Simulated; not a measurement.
# LaZn (CsCl type): how the settings move a single-point run

Question: which choices in the input matter for LaZn (CsCl type)?

Method: reference: DFT PBE, scalar-relativistic, plane waves, PAW.

1 further run of the same task is left out (it didn't finish).

## 1. Starting point

The structure is cubic, space group Pm-3m (No. 221). The conventional cell has a = 3.750 Å, b = 3.750 Å, c = 3.750 Å, α = 90.00°, β = 90.00°, γ = 90.00°. La (site symmetry m-3m) is surrounded by 8 Zn at 3.25 Å. Zn (site symmetry m-3m) has 8 La at 3.25 Å as nearest neighbours.

Coordinates:

```xyz
2
Lattice="3.7500 0.0000 0.0000 0.0000 3.7500 0.0000 0.0000 0.0000 3.7500" Properties=species:S:1:pos:R:3 pbc="T T T"
La    0.0000    0.0000    0.0000
Zn    1.8750    1.8750    1.8750
```

## 2. Baseline

File input.yaml:

```yaml
crystal:
  lattice:
    - [3.7500005926, 0.0, 0.0]
    - [0.0, 3.7500005926, 0.0]
    - [0.0, 0.0, 3.7500005926]
  atoms:
    - { symbol: La, position: [0.0, 0.0, 0.0] }
    - { symbol: Zn, position: [0.5, 0.5, 0.5] }
basis:
  ecutwfc: 420
  ecutrho_ratio: 4
kpoints:
  mp_grid: { grid: [8, 8, 8] }
hamiltonian:
  xc: pbe
scf:
  occupations: { method: gaussian, width: 0.05 }
output:
  forces: true
  stress: true
  eigenvalues: true
```

The run is started by

```
dft run input.yaml --threads 4 --pin off --max-ram 6144MiB --backend cpu --events-out ev --progress --plain --runs-dir out
```

The main lines of its log:

```text
[...]
Basis set: ecut = 420 eV, 1021 PW (Γ), exchange–correlation on 54×54×54 points (8 copies of the dense FFT grid, shifted against one another)
[...]
k-points: 35 of 512
[...]
SCF iter   1: F=—  HF=-9569.741509 eV  |F-HF|=—  |Δ(HF+E_count)|=         —  Δρ=1.33e-3  dr2=5.68e-4  ethr=1.77e-3  ⟨swp⟩=4.6  Hψ=2450  notcnv=0
preconditioner: auto → Kerker (q_TF=auto, 2.376 Å⁻¹)  [metal: Δε(μ)=0.092 eV  Ē_g=9.882 eV  σ=0.050 eV  W_gap=0.50  n_scr=18 (ndim 8)  ℏωp=23.4 eV  f_vac=0.000  D(μ)=4.68/eV (n_scr^D=56)]
SCF iter   2: F=—  HF=-9569.740892 eV  |F-HF|=—  |Δ(HF+E_count)|=   6.16e-4  Δρ=7.97e-4  dr2=2.25e-4  ethr=2.47e-6  ⟨swp⟩=2.0  Hψ=1390  notcnv=0  defer=9
[...]
SCF iter   5: F=—  HF=-9569.740949 eV  |F-HF|=—  |Δ(HF+E_count)|=   8.47e-7  Δρ=3.31e-5  dr2=6.62e-7  ethr=3.26e-8  ⟨swp⟩=2.0  Hψ=653  notcnv=0  defer=9
SCF iter   6: F=-9569.740949 eV  HF=-9569.740949 eV  |F-HF|=1.65e-8  |Δ(HF+E_count)|=   7.08e-9  Δρ=7.82e-6  dr2=1.60e-8  ethr=4.35e-10  ⟨swp⟩=3.9  Hψ=2422  notcnv=0
[...]
SCF converged after 6 iterations
Free energy (F): -9569.740949 eV
[...]
E sigma→0 (E₀):  -9569.738037 eV
[...]
Fermi energy:    10.768854 eV
[...]
  P = ⅓ Tr σ = 0.6493 GPa (6.493 kbar)
[...]
```

Wall time 0.53 s (4 threads of Arm Neoverse V2, shared host); peak memory 0.36 GiB.

## 3. Variant: symmetry.detect false

input.yaml, as its differences from that of step 2:

```diff
@@ -8,2 +8,3 @@
     - { symbol: Zn, position: [0.5, 0.5, 0.5] }
+  symmetry: { detect: false }
 basis:
@@ -20,2 +21 @@
   stress: true
-  eigenvalues: true
```

The run is started by

```
dft run input.yaml --threads 4 --pin off --max-ram 6144MiB --backend cpu --events-out ev --progress --plain --runs-dir out
```

The program printed:

```text
Warning: RAYON_NUM_THREADS=4 ignored (pool sized by the plan → 4); use --threads N
Engine: dft, aarch64-unknown-linux-gnu
Pseudopotentials: kind: paw
Pseudopotential: La, paw, valence charge 11, recommended cutoff 420 eV (normal), La.paw
Pseudopotential: Zn, paw, valence charge 12, recommended cutoff 420 eV (normal), Zn.paw
Functional definition: PBE
  parameter kappa = 0.804
  parameter beta = 0.06672455060314922
  exchange = pbe_x(kappa = kappa, mu = beta*pi^2/3)
  correlation = pbe_c(beta = beta)
Crystal: 2 atoms, lattice volume = 52.734 Å³
Basis set: ecut = 420 eV, 1021 PW (Γ), exchange–correlation on 54×54×54 points (8 copies of the dense FFT grid, shifted against one another)
Bands: 16, of which v1, the nominal top of the filled ones, is band 12 counted from 1 (11 counted from 0)
Symmetry: 1 space group operations
k-points: 260 of 512 (time reversal used)
Non-local potential: La, projectors of the file, l = 0: 3, l = 1: 2, l = 2: 2, l = 3: 3
Non-local potential: Zn, projectors of the file, l = 0: 2, l = 1: 2, l = 2: 3, l = 3: 1
PAW form: soft (Blöchl's): semilocal exchange-correlation on the pseudo side does not see the compensation charge
PAW one-centre angular grid: La, 590 points (default); XC on 64 Gauss nodes
PAW one-centre angular grid: Zn, 590 points (default); XC on 64 Gauss nodes
Initial density: superposition of atomic densities (neutral atoms: chi_scale 0, normalization atom), corrected by the library's trained network
Initial wavefunctions: pseudopotential atomic-orbital guess
Functional: x = pbe(κ = 0.804, μ = 0.2195149727645171), c = pbe(β = 0.06672455060314922)
SCF iter   1: F=—  HF=-9569.741560 eV  |F-HF|=—  |Δ(HF+E_count)|=         —  Δρ=1.33e-3  dr2=5.65e-4  ethr=1.77e-3  ⟨swp⟩=4.6  Hψ=18336  notcnv=0
preconditioner: auto → Kerker (q_TF=auto, 2.376 Å⁻¹)  [metal: Δε(μ)=0.092 eV  Ē_g=9.882 eV  σ=0.050 eV  W_gap=0.50  n_scr=18 (ndim 8)  ℏωp=23.4 eV  f_vac=0.000  D(μ)=4.68/eV (n_scr^D=56)]
SCF iter   2: F=—  HF=-9569.740893 eV  |F-HF|=—  |Δ(HF+E_count)|=   6.66e-4  Δρ=7.98e-4  dr2=2.25e-4  ethr=2.46e-6  ⟨swp⟩=2.0  Hψ=10347  notcnv=0  defer=54
SCF iter   3: F=—  HF=-9569.740981 eV  |F-HF|=—  |Δ(HF+E_count)|=   8.79e-5  Δρ=5.14e-4  dr2=9.30e-5  ethr=9.80e-7  ⟨swp⟩=2.8  Hψ=7251  notcnv=0  defer=54
SCF iter   4: F=—  HF=-9569.740949 eV  |F-HF|=—  |Δ(HF+E_count)|=   3.24e-5  Δρ=1.01e-4  dr2=7.52e-6  ethr=4.04e-7  ⟨swp⟩=2.0  Hψ=5579  notcnv=0  defer=54
SCF iter   5: F=—  HF=-9569.740949 eV  |F-HF|=—  |Δ(HF+E_count)|=   8.36e-7  Δρ=3.33e-5  dr2=6.79e-7  ethr=3.27e-8  ⟨swp⟩=2.0  Hψ=4896  notcnv=0  defer=54
SCF iter   6: F=-9569.740949 eV  HF=-9569.740949 eV  |F-HF|=1.67e-8  |Δ(HF+E_count)|=   9.44e-9  Δρ=7.85e-6  dr2=1.63e-8  ethr=4.35e-10  ⟨swp⟩=3.1  Hψ=17273  notcnv=0
SCF 1 converged in 6 iterations: F = -9569.740949 eV  dr2 = 1.63e-8
SCF converged after 6 iterations
Free energy (F): -9569.740949 eV
Harris-Foulkes:  -9569.740949 eV  (|F-HF|=1.67e-8)
Internal energy: -9569.735124 eV  (E = F + TS)
E sigma→0 (E₀):  -9569.738037 eV
Entropy (-TS):   -0.005825 eV (-2.913 meV/atom)
Fermi energy:    10.768853 eV
--- Per-component energies (eV) ---
  E_band       = 3.921623
  E_kinetic    = 323.101032
  E_local      = -2090.382984  (includes V_loc(G=0)·N_el)
  E_nonlocal   = 704.517124
  E_hartree    = 859.735575
  E_xc         = -276.898873
  E_vxc        = -199.842050  (∫ρ·V_xc dr)
  E_paw        = -7239.750217  (= ΣΔE_a)
  E_vpaw       = -452.944823  (= ΣTr[D̂ρ^β])
  E_aug_tail   = -0.000359  (compensation charges beyond the density's cutoff)
  E_ewald      = -1850.056421
  E_smearing   = -0.005825  (= −TS)
  E_closure    = -0.000000  (closes the sum)
  Σ components = -9569.740949   (vs F -9569.740949, Δ=0.00e0)
--- Forces (eV/Å), atoms counted from 1 ---
  atom   1  La    -0.00000002     0.00000001     0.00000004
  atom   2  Zn    -0.00000001    -0.00000001     0.00000006
  max |Σ_I F_I| component: 9.98e-8 eV/Å
--- Stress (GPa, compression-positive) ---
        0.649319       0.000000      -0.000000
        0.000000       0.649312      -0.000000
       -0.000000      -0.000000       0.649308
  P = ⅓ Tr σ = 0.6493 GPa (6.493 kbar)
```

Wall time 4.2 s (4 threads of Arm Neoverse V2, shared host); peak memory 0.55 GiB.

Energy and cycle count are those of the reference, so the change (use of symmetry) left the result and the number of cycles as they were.

## 4. Changing settings: xc lda, lower_state_search off

input.yaml, as its differences from that of step 2:

```diff
@@ -14,5 +14,6 @@
 hamiltonian:
-  xc: pbe
+  xc: lda
 scf:
   occupations: { method: gaussian, width: 0.05 }
+  lower_state_search: "off"
 output:
@@ -20,2 +21 @@
   stress: true
-  eigenvalues: true
```

The run is started by

```
dft run input.yaml --threads 4 --pin off --max-ram 6144MiB --backend cpu --events-out ev --progress --plain --runs-dir out
```

The program printed:

```text
Warning: RAYON_NUM_THREADS=4 ignored (pool sized by the plan → 4); use --threads N
[... 4 set-up lines as earlier in the session ...]
Functional definition: SPW92
  exchange = slater_x
  correlation = pw_c
Crystal: 2 atoms, lattice volume = 52.734 Å³
Basis set: ecut = 420 eV, 1021 PW (Γ)
Bands: 16, of which v1, the nominal top of the filled ones, is band 12 counted from 1 (11 counted from 0)
Symmetry: 48 space group operations
Space group: Pm-3m (ITA 221), of the structure as read, at distance tolerance 3.8e-5 Å
k-points: 35 of 512
[... 3 set-up lines as earlier in the session ...]
PAW frozen core: La, regenerated for the run's functional, and the local potential with it (the file was generated under x = pbe(κ = 0.804, μ = 0.2195149727645171), c = pbe(β = 0.06672455060314922))
PAW frozen core: Zn, regenerated for the run's functional, and the local potential with it (the file was generated under x = pbe(κ = 0.804, μ = 0.2195149727645171), c = pbe(β = 0.06672455060314922))
[... 4 set-up lines as earlier in the session ...]
Functional: x = slater, c = lda
SCF iter   1: F=—  HF=-9322.864798 eV  |F-HF|=—  |Δ(HF+E_count)|=         —  Δρ=5.75e-3  dr2=1.08e-2  ethr=1.77e-3  ⟨swp⟩=4.6  Hψ=2450  notcnv=0
preconditioner: auto → Resta (q_TF=auto, 2.376 Å⁻¹)  ε∞=6.7  [insulator: Δε(μ)=0.084 eV  Ē_g=9.818 eV  σ=0.050 eV  W_gap=0.56  n_scr=18 (ndim 8)  ℏωp=23.4 eV  f_vac=0.000  D(μ)=5.00/eV (n_scr^D=80)  ε∞_Penn≈6.7]
SCF iter   2: F=—  HF=-9322.860644 eV  |F-HF|=—  |Δ(HF+E_count)|=   4.15e-3  Δρ=2.39e-3  dr2=2.29e-3  ethr=4.70e-5  ⟨swp⟩=2.2  Hψ=1399  notcnv=0  defer=9
SCF iter   3: F=—  HF=-9322.860062 eV  |F-HF|=—  |Δ(HF+E_count)|=   5.82e-4  Δρ=1.04e-3  dr2=2.35e-4  ethr=9.95e-6  ⟨swp⟩=2.3  Hψ=991  notcnv=0  defer=9
SCF iter   4: F=—  HF=-9322.859984 eV  |F-HF|=—  |Δ(HF+E_count)|=   7.76e-5  Δρ=2.93e-4  dr2=4.57e-5  ethr=1.02e-6  ⟨swp⟩=2.0  Hψ=734  notcnv=0  defer=9
SCF iter   5: F=—  HF=-9322.859976 eV  |F-HF|=—  |Δ(HF+E_count)|=   8.29e-6  Δρ=1.17e-4  dr2=5.92e-6  ethr=1.99e-7  ⟨swp⟩=2.0  Hψ=876  notcnv=0  defer=9
SCF iter   6: F=—  HF=-9322.859976 eV  |F-HF|=—  |Δ(HF+E_count)|=   6.08e-7  Δρ=2.00e-5  dr2=1.88e-7  ethr=2.57e-8  ⟨swp⟩=1.3  Hψ=560  notcnv=0  defer=9
SCF iter   7: F=-9322.859976 eV  HF=-9322.859976 eV  |F-HF|=6.53e-10  |Δ(HF+E_count)|=   2.01e-8  Δρ=2.81e-6  dr2=3.92e-9  ethr=4.35e-10  ⟨swp⟩=4.0  Hψ=1919  notcnv=0
SCF 1 converged in 7 iterations: F = -9322.859976 eV  dr2 = 3.92e-9
SCF converged after 7 iterations
Free energy (F): -9322.859976 eV
Harris-Foulkes:  -9322.859976 eV  (|F-HF|=6.53e-10)
Internal energy: -9322.854015 eV  (E = F + TS)
E sigma→0 (E₀):  -9322.856996 eV
Entropy (-TS):   -0.005962 eV (-2.981 meV/atom)
Fermi energy:    10.467089 eV
--- Per-component energies (eV) ---
  E_band       = -3.846453
  E_kinetic    = 323.250372
  E_local      = -2099.403754  (includes V_loc(G=0)·N_el)
  E_nonlocal   = 711.389807
  E_hartree    = 859.892041
  E_xc         = -273.875788
  E_vxc        = -200.770482  (∫ρ·V_xc dr)
  E_paw        = -6995.929772  (= ΣΔE_a)
  E_vpaw       = -458.094920  (= ΣTr[D̂ρ^β])
  E_aug_tail   = -0.000360  (compensation charges beyond the density's cutoff)
  E_ewald      = -1850.056421
  E_core_change = 1.879858  (= ΣΔE_core)
  E_smearing   = -0.005962  (= −TS)
  E_closure    = -0.000000  (closes the sum)
  Σ components = -9322.859976   (vs F -9322.859976, Δ=0.00e0)
--- Forces (eV/Å), atoms counted from 1 ---
  atom   1  La    -0.00000000     0.00000000     0.00000000
  atom   2  Zn     0.00000000     0.00000000     0.00000000
  max |Σ_I F_I| component: 1.57e-29 eV/Å
--- Stress (GPa, compression-positive) ---
       -4.049159       0.000000       0.000000
       -0.000000      -4.049159       0.000000
        0.000000       0.000000      -4.049159
  P = ⅓ Tr σ = -4.0492 GPa (-40.492 kbar)
```

Run time: 0.57 s. Hardware: 4 threads of Arm Neoverse V2, shared host; peak memory 0.35 GiB.

A change of functional puts the total energy on another scale; the pressure goes from 0.6 to -4.0 GPa. The search for lower states changed too.

## 5. Changed: ecutwfc 200 eV, occupations.method fermi_dirac, occupations.width 0.1

input.yaml, as its differences from that of step 2:

```diff
@@ -9,3 +9,3 @@
 basis:
-  ecutwfc: 420
+  ecutwfc: "200 eV"
   ecutrho_ratio: 4
@@ -16,3 +16,3 @@
 scf:
-  occupations: { method: gaussian, width: 0.05 }
+  occupations: { method: fermi_dirac, width: 0.1 }
 output:
@@ -20,2 +20 @@
   stress: true
-  eigenvalues: true
```

The run is started by

```
dft run input.yaml --threads 4 --pin off --max-ram 6144MiB --backend cpu --events-out ev --progress --plain --runs-dir out
```

The program printed:

```text
Warning: basis.ecutwfc = 200 eV is below the records' recommended 420 eV, and the density's cutoff is lower with it unless basis.ecutrho_ratio is high enough to keep the records' density cutoff: compare with a run at a higher cutoff
Warning: basis.ecutrho_ratio = 4 (ecutrho = 800 eV) is below the records' recommended 1680 eV
Warning: RAYON_NUM_THREADS=4 ignored (pool sized by the plan → 4); use --threads N
[... 9 set-up lines as earlier in the session ...]
Crystal: 2 atoms, lattice volume = 52.734 Å³
Basis set: ecut = 200 eV, 341 PW (Γ), exchange–correlation on 36×36×36 points (8 copies of the dense FFT grid, shifted against one another)
Bands: 16, of which v1, the nominal top of the filled ones, is band 12 counted from 1 (11 counted from 0)
[... 2 set-up lines as earlier in the session ...]
k-points: 35 of 512
[... 8 set-up lines as earlier in the session ...]
SCF iter   1: F=—  HF=-9563.794462 eV  |F-HF|=—  |Δ(HF+E_count)|=         —  Δρ=5.83e-2  dr2=8.21e-1  ethr=1.77e-3  ⟨swp⟩=4.1  Hψ=2507  notcnv=0
preconditioner: auto → Kerker (q_TF=auto, 2.376 Å⁻¹)  [metal: Δε(μ)=0.051 eV  Ē_g=10.374 eV  σ=0.100 eV  W_gap=0.13  n_scr=18 (ndim 8)  ℏωp=23.4 eV  f_vac=0.001  D(μ)=2.40/eV (n_scr^D=18)]
SCF iter   2: F=—  HF=-9562.260513 eV  |F-HF|=—  |Δ(HF+E_count)|=    1.53e0  Δρ=2.62e-2  dr2=2.64e-1  ethr=1.77e-3  ⟨swp⟩=3.0  Hψ=1372  notcnv=0
SCF iter   3: F=—  HF=-9562.323689 eV  |F-HF|=—  |Δ(HF+E_count)|=   6.32e-2  Δρ=1.83e-2  dr2=1.39e-1  ethr=1.15e-3  ⟨swp⟩=1.1  Hψ=842  notcnv=0
SCF iter   4: F=—  HF=-9562.290311 eV  |F-HF|=—  |Δ(HF+E_count)|=   3.34e-2  Δρ=2.21e-3  dr2=2.75e-3  ethr=6.03e-4  ⟨swp⟩=2.0  Hψ=985  notcnv=0
SCF iter   5: F=—  HF=-9562.289929 eV  |F-HF|=—  |Δ(HF+E_count)|=   3.82e-4  Δρ=1.03e-3  dr2=2.71e-4  ethr=1.20e-5  ⟨swp⟩=2.0  Hψ=792  notcnv=0
SCF iter   6: F=—  HF=-9562.289846 eV  |F-HF|=—  |Δ(HF+E_count)|=   8.32e-5  Δρ=1.04e-4  dr2=6.82e-6  ethr=1.18e-6  ⟨swp⟩=2.0  Hψ=797  notcnv=0
SCF iter   7: F=—  HF=-9562.289710 eV  |F-HF|=—  |Δ(HF+E_count)|=   1.35e-4  Δρ=2.54e-5  dr2=2.73e-7  ethr=2.96e-8  ⟨swp⟩=2.5  Hψ=816  notcnv=0
SCF iter   8: F=-9562.289710 eV  HF=-9562.289710 eV  |F-HF|=2.62e-9  |Δ(HF+E_count)|=   3.29e-8  Δρ=3.42e-6  dr2=7.44e-9  ethr=4.35e-10  ⟨swp⟩=3.9  Hψ=1570  notcnv=0
SCF 1 converged in 8 iterations: F = -9562.289710 eV  dr2 = 7.44e-9
SCF converged after 8 iterations
Free energy (F): -9562.289710 eV
Harris-Foulkes:  -9562.289710 eV  (|F-HF|=2.62e-9)
Internal energy: -9562.217015 eV  (E = F + TS)
E sigma→0 (E₀):  -9562.253363 eV
Entropy (-TS):   -0.072696 eV (-36.348 meV/atom)
Fermi energy:    10.736781 eV
--- Per-component energies (eV) ---
  E_band       = -23.641753
  E_kinetic    = 332.721235
  E_local      = -2097.816050  (includes V_loc(G=0)·N_el)
  E_nonlocal   = 734.794731
  E_hartree    = 866.668476
  E_xc         = -277.340098
  E_vxc        = -200.385377  (∫ρ·V_xc dr)
  E_paw        = -7271.155244  (= ΣΔE_a)
  E_vpaw       = -526.262287  (= ΣTr[D̂ρ^β])
  E_aug_tail   = -0.033644  (compensation charges beyond the density's cutoff)
  E_ewald      = -1850.056421
  E_smearing   = -0.072696  (= −TS)
  E_closure    = -0.000000  (closes the sum)
  Σ components = -9562.289710   (vs F -9562.289710, Δ=0.00e0)
--- Forces (eV/Å), atoms counted from 1 ---
  atom   1  La    -0.00000000    -0.00000000    -0.00000000
  atom   2  Zn     0.00000000    -0.00000000    -0.00000000
  max |Σ_I F_I| component: 1.97e-29 eV/Å
--- Stress (GPa, compression-positive) ---
        2.140115       0.000000       0.000000
       -0.000000       2.140115       0.000000
        0.000000       0.000000       2.140115
  P = ⅓ Tr σ = 2.1401 GPa (21.401 kbar)
```

Run time: 0.34 s. Hardware: 4 threads of Arm Neoverse V2, shared host; peak memory 0.29 GiB.

Changing the cutoff and smearing moves the energy by +3.74 eV/atom (σ→0 values), and the pressure goes from 0.6 to 2.1 GPa. More than one kind of setting changed, and this run alone doesn't tell their shares apart. The log warns that the cutoff is under what these potentials recommend, so the shift holds truncation error. The variant is not converged in its settings.

## 6. Comparison

| run | ending | energy change | pressure (GPa) | gap (eV) | force (eV/Å) | cycles | time |
| --- | --- | --- | --- | --- | --- | --- | --- |
| reference | converged | 0 | 0.6 | 0.00 | 0.00 | 6 | 0.53 s |
| 1: symmetry.detect false | converged | 0.0 meV/atom | 0.6 | 0.00 | 0.00 | 6 | 4.2 s |
| 2: xc lda, lower_state_search off | converged | not comparable | -4.0 | 0.00 | 0.00 | 7 | 0.57 s |
| 3: ecutwfc 200 eV, occupations.method fermi_dirac, occupations.width 0.1 | converged | +3.74 eV/atom (σ→0) | 2.1 | 0.00 | 0.00 | 8 | 0.34 s |

Residual by cycle in the longest SCF loop of each run; runs are numbered as in the table. The quantity is the density residual dr2, in eV.

| cycle | reference | run 1 | run 2 | run 3 |
| --- | --- | --- | --- | --- |
| 1 | 5.7e-4 | 5.6e-4 | 0.0108 | 0.821 |
| 2 | 2.2e-4 | 2.2e-4 | 0.00229 | 0.264 |
| 3 | 9.2e-5 | 9.3e-5 | 2.3e-4 | 0.139 |
| 4 | 7.5e-6 | 7.5e-6 | 4.6e-5 | 0.00275 |
| 5 | 6.6e-7 | 6.8e-7 | 5.9e-6 | 2.7e-4 |
| 6 | 1.6e-8 | 1.6e-8 | 1.9e-7 | 6.8e-6 |
| 7 | - | - | 3.9e-9 | 2.7e-7 |
| 8 | - | - | - | 7.4e-9 |

Run 3 ran under the cutoff that the potentials recommend, as the log warns, so basis error is mixed into its values. Of the variants the dearest is «symmetry.detect false» (4.2 s), the cheapest «ecutwfc 200 eV, occupations.method fermi_dirac, occupations.width 0.1» (0.34 s), on a shared host.
